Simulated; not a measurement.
Level of theory: DFT PBE, scalar-relativistic, plane waves, PAW. Settings: cutoff 420 eV, Γ-centred meshes spaced at most about 0.3 Å⁻¹, and about 0.25 Å⁻¹ or finer for metals (2π included), Gaussian smearing. No spin polarisation.

These are static total energies at zero pressure.

Question: Order these relaxed structures of Zr4BeNb3 by energy, lowest first, with the energy over the lowest of them.
A.

```xyz
8
Lattice="-3.3869 3.3869 3.3869 3.3869 -3.3869 3.3869 3.3869 3.3869 -3.3869" Properties=species:S:1:pos:R:3 pbc="T T T"
Zr    1.6935    1.6935    1.6935
Zr   -1.6935    1.6935    1.6935
Zr    1.6935   -1.6935    1.6935
Zr    1.6935    1.6935   -1.6935
Be    0.0000    0.0000    0.0000
Nb    0.0000    0.0000    3.3869
Nb    0.0000    3.3869    0.0000
Nb    3.3869    0.0000    0.0000
```

B.

```xyz
8
Lattice="3.0548 1.7637 4.8857 -3.0548 1.7637 4.8857 0.0000 -3.5274 4.8857" Properties=species:S:1:pos:R:3 pbc="T T T"
Zr    0.0000    0.0000    7.3285
Zr    0.0000   -1.7637    2.4428
Zr    1.5274    0.8818    2.4428
Zr   -1.5274    0.8818    2.4428
Be    0.0000    0.0000    0.0000
Nb    0.0000    1.7637    4.8857
Nb   -1.5274   -0.8818    4.8857
Nb    1.5274   -0.8818    4.8857
```

C.

```xyz
8
Lattice="3.4168 0.0000 0.0000 0.0000 3.4168 0.0000 0.0000 0.0000 13.1908" Properties=species:S:1:pos:R:3 pbc="T T T"
Zr    0.0000    0.0000   11.7234
Zr    0.0000    0.0000    1.4674
Zr    0.0000    0.0000    4.8406
Zr    0.0000    0.0000    8.3503
Be    1.7084    1.7084    0.0000
Nb    1.7084    1.7084    3.1513
Nb    1.7084    1.7084    6.5954
Nb    1.7084    1.7084   10.0396
```

Answer: C (0 meV/atom), A (58 meV/atom), B (163 meV/atom). Forms: C P4/mmm; A Im-3m; B R-3m. Counting all near atoms (those within 1.25 times the shortest distance at each site; a plus sign parts nearer from farther groups; a slash parts the counts of unlike sites): C has Zr 8+6/9+5, Be 8+6, Nb 14/8+6; A has Zr 8+6, Be 8+6, Nb 8+6; B has Zr 12, Be 12, Nb 12. All come from invented guesses. Even the lowest of the cells shown lies +0.09 eV/atom against the elements.

Cells relaxed within their symmetry can be saddle points. Some types were kept out of the candidates beforehand, so the set may lack a known form.
